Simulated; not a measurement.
# F started on a Hf site next to Hf started in the widest void in monoclinic HfO2, 97 atoms, charge −1 (first site at 0.639, 0.521, 0.604 in fractions of the cell)

All numbers come from an electronic-structure code (PAW, plane waves, no spin–orbit coupling) at the single k point (¼, ¼, ¼) without its symmetry partners. The atoms were relaxed with PBEsol in a fixed cell; other functionals are single points on those atoms unless said otherwise. The valence top and gap of the host come from its small cell on a dense mesh, with the band extrema sought between the mesh points, lined up by the mean potential, PBEsol gap 3.97 eV, HSE06 gap 5.67 eV, r²SCAN gap 4.58 eV. The charge correction uses an assumed dielectric constant of 18.

Relaxed structure:

```
Hf F O
1.0
    10.19203    0.00000   -0.02812
     0.00000   10.35305    0.00000
    -1.73065    0.00000   10.39827
Hf F O
32 1 64
Direct
  0.13864 0.02055 0.10883
  0.13256 0.01736 0.60465
  0.13863 0.52262 0.10783
  0.13949 0.51893 0.60262
  0.63830 0.02228 0.10942
  0.63639 0.01756 0.60864
  0.64000 0.52043 0.10547
  0.36160 0.27066 0.15046
  0.35285 0.26373 0.64345
  0.36512 0.77135 0.14734
  0.35618 0.77398 0.64886
  0.86053 0.27343 0.15138
  0.86227 0.26935 0.64557
  0.86037 0.77064 0.15057
  0.85427 0.76067 0.64580
  0.36700 0.48293 0.39054
  0.35513 0.47890 0.89947
  0.36029 0.97561 0.39722
  0.35820 0.98029 0.90128
  0.85677 0.48054 0.40308
  0.86633 0.47881 0.90108
  0.85682 0.97330 0.40314
  0.86509 0.97683 0.89972
  0.13454 0.22787 0.35637
  0.13735 0.22815 0.85732
  0.13672 0.72694 0.35553
  0.13680 0.72901 0.85477
  0.63805 0.22327 0.35689
  0.64333 0.22200 0.85958
  0.64214 0.72462 0.35405
  0.64016 0.74108 0.86383
  0.58131 0.49790 0.70610
  0.66896 0.52253 0.56333
  0.03427 0.16825 0.17170
  0.03644 0.16791 0.67269
  0.03290 0.66873 0.17066
  0.03717 0.66736 0.67358
  0.53654 0.17251 0.16855
  0.53471 0.17026 0.67230
  0.54183 0.68361 0.14508
  0.53185 0.68429 0.67716
  0.46271 0.41981 0.07787
  0.44279 0.42106 0.57638
  0.45965 0.92869 0.08677
  0.45705 0.92206 0.58438
  0.96495 0.41954 0.08316
  0.96579 0.42216 0.58716
  0.96467 0.91863 0.08299
  0.96090 0.91300 0.58424
  0.46170 0.32263 0.33478
  0.47748 0.34875 0.81519
  0.46360 0.82911 0.33064
  0.45910 0.83120 0.84074
  0.96534 0.33431 0.32891
  0.96912 0.33266 0.83259
  0.96443 0.83094 0.33118
  0.96391 0.82882 0.83420
  0.02997 0.08028 0.42365
  0.03715 0.07909 0.92223
  0.04334 0.57362 0.41920
  0.03866 0.58046 0.92360
  0.53410 0.07717 0.42282
  0.53254 0.08296 0.92329
  0.52590 0.57527 0.36568
  0.54256 0.56971 0.90033
  0.22513 0.38088 0.24225
  0.22726 0.37625 0.74608
  0.22241 0.87973 0.24288
  0.22018 0.88016 0.74390
  0.72056 0.37919 0.23967
  0.73203 0.36732 0.75381
  0.72222 0.87877 0.24548
  0.72170 0.87839 0.74773
  0.27488 0.13037 0.01354
  0.27216 0.12375 0.51085
  0.27851 0.62781 0.00963
  0.28066 0.63057 0.50992
  0.77647 0.12887 0.01443
  0.77642 0.11398 0.51919
  0.77460 0.63174 0.01324
  0.81415 0.65770 0.48329
  0.27541 0.12074 0.26251
  0.27671 0.12119 0.76304
  0.27151 0.62409 0.25658
  0.27762 0.61884 0.76088
  0.77596 0.11846 0.26421
  0.77650 0.11796 0.76547
  0.77429 0.61666 0.25315
  0.77319 0.62262 0.77506
  0.21469 0.36373 0.49346
  0.22297 0.37006 0.99323
  0.21891 0.86970 0.49197
  0.22324 0.86950 0.99399
  0.75061 0.34032 0.47950
  0.72435 0.37068 0.99378
  0.71199 0.86892 0.49748
  0.72407 0.87640 0.99767
```

Chemical potentials μ are those of reference phases of the elements at zero temperature by the same functional (the usual solids, diamond for C, grey Sn, and the molecules H2, N2, O2, F2, Cl2, Br2 and S8).

```
functional  E(defect) − E(host) − Σ nμ + q·E_VBM (eV)  monopole (eV)  alignment (eV)  formation energy at E_F = VBM (eV)  moment (μB)             wall time, shared host
    PBEsol                                       3.41           0.11           -0.02                                3.50  0 (no spin)  10 s on NVIDIA GB200 (relaxation)
     HSE06                                       4.83           0.11           -0.02                                4.92  0 (no spin)               53 s on NVIDIA GB200
    r²SCAN                                       3.80           0.11           -0.02                                3.89  0 (no spin)              4.8 s on NVIDIA GB200
```

HSE06 one-electron levels near the gap (the ten most localised at most), from the host's valence top, not corrected for the charge's images:

```
level (eV)  spin  filling  atoms sharing it  element of the atom with most weight
     -0.29  both     2.00              33.7                                spread
     -0.25  both     2.00              29.1                                spread
     -0.07  both     2.00              22.7                                     O
     -0.05  both     2.00              20.5                                     O
     -0.02  both     2.00              13.8                                     O
      0.09  both     2.00              11.5                                     O
      0.32  both     2.00               4.2                                     O
      5.77  both     0.00              24.6                                    Hf
```

r²SCAN one-electron levels near the gap (the ten most localised at most), from the host's valence top, not corrected for the charge's images:

| level (eV) | spin | filling | atoms sharing it | element of the atom with most weight |
| --- | --- | --- | --- | --- |
| -0.27 | both | 2.00 | 33.6 | spread |
| -0.22 | both | 2.00 | 30.7 | spread |
| -0.06 | both | 2.00 | 22.6 | O |
| -0.04 | both | 2.00 | 20.6 | O |
| -0.01 | both | 2.00 | 18.1 | O |
| 0.13 | both | 2.00 | 10.6 | O |
| 0.33 | both | 2.00 | 4.5 | O |
| 4.67 | both | 0.00 | 24.5 | Hf |

All elements are taken at their own reference at once; growth conditions shift these energies, within the limits that competing phases set.

One k point and a cell of this size can leave errors of several tenths of an eV in such numbers.
